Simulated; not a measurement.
## Mg₅ZnS₆: rattling a relaxed structure

The cell was found from a structure generator's guess, not taken from experiment.

Level of theory: DFT PBE, scalar-relativistic, plane waves, PAW. Settings: cutoff 420 eV, Γ-centred mesh 12×12×2 on the computed 12-atom cell, Gaussian smearing of 0.02 eV; no spin polarisation.

The cell below (12 atoms, space group P-3m1 (No. 164)) is relaxed within its symmetry.

```
Mg Zn S
1.0
     3.68643    0.00000    0.00000
    -1.84322    3.19255    0.00000
     0.00000    0.00000   18.02662
Mg Zn S
5 1 6
Direct
  0.33333 0.66667 0.83226
  0.00000 0.00000 0.00000
  0.66667 0.33333 0.16774
  0.33333 0.66667 0.33535
  0.66667 0.33333 0.66465
  0.00000 0.00000 0.50000
  0.66667 0.33333 0.91613
  0.33333 0.66667 0.08387
  0.00000 0.00000 0.25159
  0.66667 0.33333 0.42003
  0.33333 0.66667 0.57997
  0.00000 0.00000 0.74841
```

For the test it was strained at random (σ = 1.5 % a component), the atoms were moved at random (σ = 0.05 Å), and all was relaxed again on a coarse 6×6×1 mesh (in the run’s order of axes) with 0.10 eV smearing, with no symmetry imposed.

Task: What happens?

Result: It returns, within 1 meV/atom of the unmoved cell on that mesh and with the same symmetry when read at 0.1 Å (Cm at 0.01 Å, so small strains and shifts remain). No instability shows in this cell; modes of other wave vectors, which need another repeat, aren't tested. Another cell of Mg5ZnS6 relaxed alike, in P31m, lies 49 meV/atom lower, so this cell isn't the stable form at this level.

Wall-clock times with 12 atoms in the input, where recorded: PBE single point, 11 s; PBE cell relaxation (3 runs), 2.1 to 3.8 min each. They ran on one thread of Arm Neoverse N1. Launch command: `dft run input.yaml --threads 1 --pin off --max-ram 2560MiB --backend cpu --events-out ev --progress --plain --runs-dir out`. The times give a sense of scale, and aren't a controlled comparison. The hosts were shared with other jobs. The program was a development build.
